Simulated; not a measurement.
ZrAs:

```xyz
2
Lattice="3.1038 0.0000 0.0000 -1.5519 2.6880 0.0000 0.0000 0.0000 5.4011" Properties=species:S:1:pos:R:3 pbc="T T T"
Zr    0.0000    0.0000    0.0000
As    0.0000    0.0000    2.7005
```

The cell was built by a generator and needn't be a form met in nature.

| Quantity | Value |
| --- | --- |
| Program | unnamed code |
| Task | relaxation of cell and atoms |
| Functional | HSEsol |
| Potentials or basis | built-in PAW |
| Cutoff | 420 eV (not typed: the program's choice for these potentials) |
| k mesh | 5 × 5 × 3 |
| Occupations | fermi-dirac, width 0.05 eV |
| Spin | no spin polarisation |

At the start: volume 22.53 Å³/atom.

Q: Where does the relaxation end?

A: It ends after 6 steps and the volume is 22.36 Å³/atom (-0.8 %); space group P6/mmm (No. 191, to 0.05 Å).

The path:
```tsv
step	energy change (eV)	largest force (eV/Å)	volume (Å³)
1	0.0000	0.0000	45.06
2	-0.0401	0.0000	45.11
3	-0.0459	0.0000	44.59
4	-0.0475	0.0000	44.75
5	-0.0475	0.0000	44.72
6	-0.0475	0.0000	44.72
```

Final structure:
```xyz
2
Lattice="3.1451 0.0000 0.0000 -1.5726 2.7238 0.0000 0.0000 0.0000 5.2199" Properties=species:S:1:pos:R:3 pbc="T T T"
Zr    0.0000    0.0000    0.0000
As    0.0000    0.0000    2.6100
```

Caveat: the k mesh is coarse (spacing up to 0.47 Å⁻¹), so the values aren't converged, least of all with exact exchange; the plane-wave basis is chosen anew once the cell has moved, so the energies of steps on either side of that aren't comparable; the PAW data sets come from PBE, with cores solved anew for the run's functional, which leaves a small shift of forces and pressure.

Time and hardware: the HSEsol cell relaxation behind this (2 atoms in its input) needed 3.5 min of wall time on one NVIDIA H100 GPU, with 2 threads of AMD EPYC 7R13 (Zen 3). The host was shared, so the time is rough. The program was a development build.
